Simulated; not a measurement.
Computed with an electronic-structure code, DFT PBE, scalar-relativistic, plane waves, PAW. The screen uses 420 eV, coarse Γ-centred meshes (up to 0.6 Å⁻¹ on the start cell), Gaussian smearing of 0.2 eV, tolerances of 0.08 eV/Å and 0.8 GPa and 16 steps at most, with the symmetry of each start kept. No spin polarisation. Energies are free energies per atom, good to about 0.1 eV/atom between metallic cells, end volumes are rough, and groups of ends are read at 0.1 Å.

Two trial cells of Sn3S5, not yet relaxed:

A.

```yaml
crystal:
  lattice:
    - [0.00000, 4.69174, 4.69174]
    - [4.69174, 0.00000, 4.69174]
    - [4.69174, 4.69174, 0.00000]
  atoms:
    - { symbol: Sn, position: [0.50000, 0.50000, 0.50000] }
    - { symbol: Sn, position: [0.00000, 0.00000, 0.00000] }
    - { symbol: Sn, position: [0.25000, 0.25000, 0.25000] }
    - { symbol: S, position: [0.63629, 0.63629, 0.63629] }
    - { symbol: S, position: [0.63629, 0.63629, 0.09114] }
    - { symbol: S, position: [0.63629, 0.09114, 0.63629] }
    - { symbol: S, position: [0.09114, 0.63629, 0.63629] }
    - { symbol: S, position: [0.75000, 0.75000, 0.75000] }
```

B.

```yaml
crystal:
  lattice:
    - [3.63122, 2.09649, 4.57693]
    - [-3.63122, 2.09649, 4.57693]
    - [0.00000, -4.19297, 4.57693]
  atoms:
    - { symbol: Sn, position: [0.70491, 0.29509, 0.50000] }
    - { symbol: Sn, position: [0.50000, 0.70491, 0.29509] }
    - { symbol: Sn, position: [0.29509, 0.50000, 0.70491] }
    - { symbol: S, position: [0.00606, 0.99394, 0.50000] }
    - { symbol: S, position: [0.50000, 0.00606, 0.99394] }
    - { symbol: S, position: [0.99394, 0.50000, 0.00606] }
    - { symbol: S, position: [0.41482, 0.41482, 0.41482] }
    - { symbol: S, position: [0.58518, 0.58518, 0.58518] }
```

Question: Does the order of the two change on relaxation?

Answer: As given, A is lower by 2.50 eV/atom. Relaxed, B is lower by 0.92 eV/atom, so the order turns round. A goes from F-43m at 25.8 Å³/atom to F-43m at 38.0 Å³/atom and gains 0.60 eV/atom. B goes from R32 at 26.1 Å³/atom to R32 at 33.2 Å³/atom and gains 4.02 eV/atom. The closest pair in A goes from S–S at 1.85 Å to S–S at 2.16 Å. The closest pair in B goes from Sn–S at 1.89 Å to Sn–S at 2.59 Å. At the end: counting S atoms around Sn (those within 1.25 times the shortest such distance or 1.15 times the sum of covalent radii; the shortest distance is added where it is long for a bond; a slash parts the counts of unlike sites), A has Sn 4/16 from 4.4 Å/12+6 from 4.5 Å and B has Sn 5. A holds S–S units of three or more atoms (shortest 2.16 Å); in B the shortest S–S distance is 3.50 Å.

No dispersion correction is applied, so the spacing and binding between layers, chains or molecules are poorly described (R32), and this can change margins and order among such cells.

Of two of the runs behind this (PBE cell relaxation; inputs of 8 atoms), the shorter took 24 s of wall time and the longer 56 s, on one thread of Intel Xeon Platinum 8259CL (Skylake/Cascade Lake). Launch command: `dft run input.yaml --threads 1 --pin off --max-ram 2560MiB --backend cpu --events-out ev --progress --plain --runs-dir out`. The hosts were shared, so the times are rough. The program was a development build.
